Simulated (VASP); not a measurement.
# BeSe in VASP: a series of runs

The runs below take BeSe through single point, with PBE+D3(BJ).

All numbers are computed with VASP 6.6.1; they aren't measurements. Logs are shortened: lines on timing, memory, paths and dates and some standing lists are left out, and cuts for length are marked.

### 1 The cell of the first run

The cell holds a slab with vacuum, 4 atoms: a = 3.652 Å, b = 3.652 Å, c = 17.501 Å, α = 90.00°, β = 90.00°, γ = 120.00°.

The cell was built by a generator and needn't be a form met in nature.

### 2 Single point, PBE+D3(BJ) (upper layer slid by (1/6, 2/6) of the cell)

File INCAR:

```
  PREC = Accurate
  ENCUT = 520
  EDIFF = 1E-7
  ISMEAR = 0
  SIGMA = 0.05
  LREAL = False
  LASPH = True
  NELM = 100
  ALGO = Normal
  ISIF = 2
  LWAVE = False
  LCHARG = True
  LDIPOL = True
  IDIPOL = 3
  DIPOL = 0.5 0.5 0.356
  GGA = PE
  IVDW = 12
  LELF = True
  LVHAR = True
  LVACPOTAV = True
  NBANDS = 16
```

File KPOINTS:

```
regular mesh
0
Gamma
  9 9 1
```

File POSCAR:

```
BeSe
1.0
    3.6515731484      0.0000000000      0.0000000000
   -1.8257865742      3.1623551103      0.0000000000
    0.0000000000      0.0000000000     17.5014597708
Be Se
2 2
Direct
    0.3333333333      0.6666666667      0.2571631135
    0.5000000000      1.0000000000      0.4549026124
    0.6666666667      0.3333333333      0.2571214092
    0.8333333333      0.6666666667      0.4548609082
```

Potentials or basis: VASP PAW PBE potentials, release 64 (Be, Se).

Command:

```bash
> cat potpaw_PBE.64/Be/POTCAR potpaw_PBE.64/Se/POTCAR > POTCAR
> mpirun -np 1 vasp_std > vasp.out
```

OUTCAR:

```text
PREC = Accurate
   ENCUT = 520
   EDIFF = 1E-7
   ISMEAR = 0
   LREAL = False
   LASPH = True
   NELM = 100
   ISIF = 2
   GGA = PE
   IVDW = 12
 IVDW          = 12

 ion  position               nearest neighbor table
   1  0.333  0.667  0.257-   3 2.11   3 2.11   3 2.11
   2  0.500  0.000  0.455-   4 2.11   4 2.11   4 2.11
   3  0.667  0.333  0.257-   1 2.11   1 2.11   1 2.11
   4  0.833  0.667  0.455-   2 2.11   2 2.11   2 2.11

  LATTYP: Found a hexagonal cell.
 ALAT       =     3.6515731484
 C/A-ratio  =     4.7928547668

  Lattice vectors:

 A1 = (   3.6515731484,   0.0000000000,   0.0000000000)
 A2 = (  -1.8257865742,   3.1623551103,   0.0000000000)
 A3 = (   0.0000000000,   0.0000000000,  17.5014597708)

Analysis of symmetry for initial positions (statically):
=====================================================================
 Subroutine PRICEL returns:
 Original cell was already a primitive cell.

 Routine SETGRP: Setting up the symmetry group for a
 hexagonal supercell.

 Subroutine GETGRP returns: Found  2 space group operations
 (whereof  2 operations were pure point group operations)
 out of a pool of 24 trial point group operations.

The static configuration has the point symmetry C_1h.

Analysis of symmetry for dynamics (positions and initial velocities):
=====================================================================
 Subroutine PRICEL returns:
 Original cell was already a primitive cell.

 Routine SETGRP: Setting up the symmetry group for a
 hexagonal supercell.

 Subroutine GETGRP returns: Found  2 space group operations
 (whereof  2 operations were pure point group operations)
 out of a pool of 24 trial point group operations.

The dynamic configuration has the point symmetry C_1h.

 Subroutine INISYM returns: Found  2 space group operations
 (whereof  2 operations are pure point group operations),
 and found     1 'primitive' translations

----------------------------------------------------------------------------------------

                                     Primitive cell

  volume of cell :     202.0993

  direct lattice vectors                    reciprocal lattice vectors
     3.651573148  0.000000000  0.000000000     0.273854572  0.158110011  0.000000000
    -1.825786574  3.162355110  0.000000000     0.000000000  0.316220021  0.000000000
     0.000000000  0.000000000 17.501459771     0.000000000  0.000000000  0.057138091

  length of vectors
     3.651573148  3.651573148 17.501459771     0.316220021  0.316220021  0.057138091

  position of ions in fractional coordinates (direct lattice)
     0.333333333  0.666666667  0.257163113
     0.500000000  0.000000000  0.454902612
     0.666666667  0.333333333  0.257121409
     0.833333333  0.666666667  0.454860908

  ion indices of the primitive-cell ions
   primitive index   ion index
                 1           1
                 2           2
                 3           3
                 4           4

----------------------------------------------------------------------------------------

 KPOINTS: regular mesh

Automatic generation of k-mesh.
 Grid dimensions read from file:
 generate k-points for:    9    9    1

 Generating k-lattice:

  Cartesian coordinates                     Fractional coordinates (reciprocal lattice)
     0.030428286  0.017567779  0.000000000     0.111111111 -0.000000000  0.000000000
     0.000000000  0.035135558  0.000000000     0.000000000  0.111111111  0.000000000
     0.000000000  0.000000000  0.057138091     0.000000000  0.000000000  1.000000000

  Length of vectors
     0.035135558  0.035135558  0.057138091

  Shift w.r.t. Gamma in fractional coordinates (k-lattice)
     0.000000000  0.000000000  0.000000000

 Subroutine IBZKPT returns following result:
 ===========================================

 Found     25 irreducible k-points:

 Following reciprocal coordinates:
            Coordinates               Weight
  0.000000  0.000000  0.000000      1.000000
  0.111111  0.000000  0.000000      4.000000
  0.000000  0.111111  0.000000      2.000000
  0.222222  0.000000  0.000000      4.000000
  0.000000  0.222222  0.000000      2.000000
  0.333333  0.000000  0.000000      4.000000
[... 16 lines left out ...]
 -0.222222 -0.444444  0.000000      4.000000
  0.444444  0.333333  0.000000      4.000000
   k-points           NKPTS =     25   k-points in BZ     NKDIM =     25   number of bands    NBANDS=     16
   number of dos      NEDOS =    301   number of ions     NIONS =      4
   total plane-waves  NPLWV = 109760
   dimension x,y,z NGX =    28 NGY =   28 NGZ =  140
   dimension x,y,z NGXF=    56 NGYF=   56 NGZF=  280
   ions per type =               2   2
   NGX,Y,Z   is equivalent  to a cutoff of  12.75, 12.75, 13.30 a.u.
   NGXF,Y,Z  is equivalent  to a cutoff of  25.50, 25.50, 26.60 a.u.
 SYSTEM =  unknown system
   PREC   = accura    normal or accurate (medium, high low for compatibility)
   ISTART =      0    job   : 0-new  1-cont  2-samecut
   ICHARG =      2    charge: 1-file 2-atom 10-const
   ISPIN  =      1    spin polarized calculation?
   LNONCOLLINEAR =      F non collinear calculations
   LSORBIT =      F    spin-orbit coupling
   LASPH  =      T    aspherical Exc in radial PAW
   ENCUT  =  520.0 eV  38.22 Ry    6.18 a.u.   6.79  6.79 32.54*2*pi/ulx,y,z
   NELM   =    100;   NELMIN=  2; NELMDL= -5     # of ELM steps
   EDIFF  = 0.1E-06   stopping-criterion for ELM
   LREAL  =      F    real-space projection
   EDIFFG = 0.1E-05   stopping-criterion for IOM
   NSW    =      0    number of steps for IOM
   IBRION =     -1    ionic relax: 0-MD 1-quasi-New 2-CG
   NFREE  =      0    steps in history (QN), initial steepest desc. (CG)
   ISIF   =      2    stress and relaxation
   ISYM   =      2    0-nonsym 1-usesym 2-fastsym
   POTIM  = 0.5000    time-step for ionic-motion
   TEBEG  =    0.0;   TEEND  =   0.0 temperature during run
   PSTRESS=    0.0 pullay stress
   NELECT =      16.0000    total number of electrons
   NUPDOWN=      -1.0000    fix difference up-down
   EMIN   =  10.00;   EMAX   =-10.00  energy-range for DOS
   EFERMI =   0.00;   METHOD = LEGACY
   ISMEAR =     0;   SIGMA  =   0.05  broadening in eV -4-tet -1-fermi 0-gaus
   EFERMI_NEDOS =   21; number of points for ismear=-14 and -15
   IALGO  =     38    algorithm
   IMIX   =      4    mixing-type and parameters
     AMIX     =   0.40;   BMIX     =  1.00
     AMIX_MAG =   1.60;   BMIX_MAG =  1.00
  volume/ion in A,a.u.               =      50.52       340.96
  Fermi-wavevector in a.u.,A,eV,Ry     =   0.702953  1.328389  6.723230  0.494143
  Thomas-Fermi vector in A             =   1.787793
   LORBIT       =      0    0 simple, 1 ext, 2 COOP (PROOUT), +10 PAW based schemes
   GGA     = PE    functional components
   LHFCALC =     F    Hartree Fock is set to
   AEXX    =    0.0000 exact exchange contribution
   IVDW    =    12    specifies the selected vdW correction
   LEPSILON=     F    determine dielectric tensor
   LRPA    =     F    only Hartree local field effects (RPA)
 non-spin polarized calculation
 Gauss-broadening in eV      SIGMA  =   0.05
  energy-cutoff  :      520.00
  volume of cell :      202.10
 maximum number of plane-waves:      5468
   NGX = 13   NGY = 13   NGZ = 65

 dipolmoment           0.000000      0.000000     -0.000001 electrons x Angstroem

 number of electron      16.0000000 magnetization

 dipolmoment           0.000000      0.000000      0.007450 electrons x Angstroem

 Free energy of the ion-electron system (eV)
  ---------------------------------------------------
  ext. energy  EPLUGINS =         0.00000000
  ---------------------------------------------------
  free energy    TOTEN  =       -16.69719244 eV

  energy without entropy =      -16.69719244  energy(sigma->0) =      -16.69719244

 E-fermi :  -2.5045     XC(G=0):  -3.9986

 val. band max:       -2.7148730471   @ k =   0.3333   0.3333   0.0000
 cond. band min:       0.1539459104   @ k =   0.4444   0.1111   0.0000
 fundamental gap:      2.8688189575
 Fermi energy:        -2.5044576831

 k-point     1 :       0.0000    0.0000    0.0000
  band No.  band energies     occupation
      1     -15.7707      2.00000
      2     -15.4691      2.00000
      3      -6.0010      2.00000
      4      -4.3165      2.00000
      5      -3.7790      2.00000
      6      -3.7645      2.00000
[... 8 lines left out ...]
     15       2.9981      0.00000
     16       3.0364      0.00000

 k-point     2 :       0.1111    0.0000    0.0000
  band No.  band energies     occupation
      1     -15.6815      2.00000
      2     -15.3852      2.00000
      3      -5.8626      2.00000
      4      -4.5046      2.00000
      5      -4.3368      2.00000
      6      -4.1181      2.00000
[... 8 lines left out ...]
     15       3.5133      0.00000
     16       3.6649      0.00000

 k-point     3 :       0.0000    0.1111    0.0000
  band No.  band energies     occupation
      1     -15.6807      2.00000
      2     -15.3861      2.00000
      3      -5.8621      2.00000
      4      -4.5345      2.00000
      5      -4.2984      2.00000
      6      -4.1034      2.00000
[... 8 lines left out ...]
     15       3.5054      0.00000
     16       3.6016      0.00000

 k-point     4 :       0.2222    0.0000    0.0000
  band No.  band energies     occupation
      1     -15.4372      2.00000
      2     -15.1565      2.00000
      3      -5.8932      2.00000
      4      -5.6316      2.00000
      5      -5.3497      2.00000
      6      -4.4697      2.00000
[... 8 lines left out ...]
     15       4.2648      0.00000
     16       4.9091      0.00000
[... 324 lines left out ...]
 k-point    22 :       0.3333    0.2222    0.0000
  band No.  band energies     occupation
      1     -14.7612      2.00000
      2     -14.5511      2.00000
      3      -7.5296      2.00000
      4      -7.2030      2.00000
      5      -6.3967      2.00000
      6      -6.1401      2.00000
[... 8 lines left out ...]
     15       5.5696      0.00000
     16       5.8274      0.00000

 k-point    23 :      -0.2222   -0.4444    0.0000
  band No.  band energies     occupation
      1     -14.7531      2.00000
      2     -14.5602      2.00000
      3      -7.4860      2.00000
      4      -7.2572      2.00000
      5      -6.4022      2.00000
      6      -6.1216      2.00000
[... 8 lines left out ...]
     15       5.5320      0.00000
     16       5.9650      0.00000

 k-point    24 :       0.4444    0.3333    0.0000
  band No.  band energies     occupation
      1     -14.7658      2.00000
      2     -14.5459      2.00000
      3      -7.5308      2.00000
      4      -7.2085      2.00000
      5      -6.3702      2.00000
      6      -6.1604      2.00000
[... 8 lines left out ...]
     15       5.4275      0.00000
     16       5.9674      0.00000

 [... further k-points ...]

------------------------ aborting loop because EDIFF is reached ----------------------------------------

 Edisp (eV)   -0.76428

 E8    (eV) :    -0.3109

  FORCE on cell =-STRESS in cart. coord.  units (eV):
  Direction    XX          YY          ZZ          XY          YZ          ZX
  --------------------------------------------------------------------------------------
  -------------------------------------------------------------------------------------
  Total      -0.19921     0.04965     0.86213     0.00000     0.64231     0.00000
  in kB      -1.57929     0.39359     6.83467     0.00000     5.09204     0.00000
  external pressure =        1.88 kB  Pullay stress =        0.00 kB

 VOLUME and BASIS-vectors are now :
 -----------------------------------------------------------------------------
  energy-cutoff  :      520.00
  volume of cell :      202.10
      direct lattice vectors                 reciprocal lattice vectors
     3.651573148  0.000000000  0.000000000     0.273854572  0.158110011  0.000000000
    -1.825786574  3.162355110  0.000000000     0.000000000  0.316220021  0.000000000
     0.000000000  0.000000000 17.501459771     0.000000000  0.000000000  0.057138091

 POSITION                                       TOTAL-FORCE (eV/Angst)
 -----------------------------------------------------------------------------------
     -0.00000      2.10824      4.50073         0.000000      0.043559     -0.023071
      1.82579      0.00000      7.96146         0.000000     -0.012827     -0.015542
      1.82579      1.05412      4.50000        -0.000000     -0.229166     -0.229426
      1.82579      2.10824      7.96073         0.000000      0.198435      0.268040
 -----------------------------------------------------------------------------------
    total drift:                                0.000000      0.000005      0.000126

  FREE ENERGIE OF THE ION-ELECTRON SYSTEM (eV)
  ---------------------------------------------------
  free  energy   TOTEN  =       -17.4614756727 eV

  energy  without entropy=      -17.4614756726  energy(sigma->0) =      -17.46147567

 vacuum level on the upper side and lower side of the slab         3.098         2.981
```

Wall time 3.9 min (1 thread of Intel Xeon Platinum 8375C at 2.90GHz (Ice Lake), shared host); peak memory 0.34 GiB.

What came out:

- Free energy: -17.4615 eV
- Largest force: 0.333 eV/Å
- Band gap on the k mesh: 2.87 eV, indirect (least direct gap 2.93 eV)
- Dispersion energy per atom: -0.191 eV
- Ionisation potential of the upper face: 5.81 eV

Forces in eV/Å, atoms in the order of the input:
```
Be   0.000  0.044 -0.023
Be   0.000 -0.013 -0.016
Se   0.000 -0.229 -0.229
Se   0.000  0.198  0.268
```

### 3 Single point, PBE+D3(BJ) (upper layer slid by (1/6, 4/6) of the cell)

File INCAR:

```
SYSTEM = BeSe
PREC = Accurate
ENCUT = 520
EDIFF = 1E-6
ISMEAR = 0
SIGMA = 0.05
LREAL = .False.
LASPH = .True.
NELM = 100
ALGO = Fast
ISIF = 2
LWAVE = .False.
LCHARG = .True.
LDIPOL = .True.
IDIPOL = 3
DIPOL = 0.5 0.5 0.356
GGA = PE
IVDW = 12
LELF = .True.
LVHAR = .True.
LVACPOTAV = .True.
NBANDS = 16
```

File KPOINTS:

```
Automatic mesh
0
Gamma
  9 9 1
  0 0 0
```

File POSCAR:

```
BeSe
1.0
    3.6515731484      0.0000000000      0.0000000000
   -1.8257865742      3.1623551103      0.0000000000
    0.0000000000      0.0000000000     17.5014597708
Be Se
2 2
Direct
    0.3333333333      0.6666666667      0.2571631135
    0.5000000000      1.3333333333      0.4549026124
    0.6666666667      0.3333333333      0.2571214092
    0.8333333333      1.0000000000      0.4548609082
```

Potentials or basis: VASP PAW PBE potentials, release 64 (Be, Se).

Command:

```bash
> cat potpaw_PBE.64/Be/POTCAR potpaw_PBE.64/Se/POTCAR > POTCAR
> mpirun -np 1 vasp_std > vasp.out
```

It took 4.8 min on 1 thread of Intel Xeon Platinum 8375C at 2.90GHz (Ice Lake), shared host; peak memory 0.39 GiB.

Results (log left out):

```
Free energy                            : -17.5384 eV
Largest force                          : 0.189 eV/Å
Band gap on the k mesh                 : 3.12 eV, indirect (least direct gap 3.15 eV)
Dispersion energy per atom             : -0.191 eV
Ionisation potential of the upper face : 5.99 eV
```

Forces on the atoms (eV/Å):
```
Be   0.031 -0.002  0.028
Be   0.005  0.010 -0.096
Se  -0.104  0.044 -0.100
Se   0.068 -0.052  0.169
```

Levels at points of the mesh, in eV from the valence-band top:
```tsv
k point	band 5	band 6	band 7	band 8	band 9	band 10	band 11	band 12
(0.00, 0.00, 0.00)	-0.94	-0.93	-0.72	-0.69	3.96	4.81	5.51	5.62
```
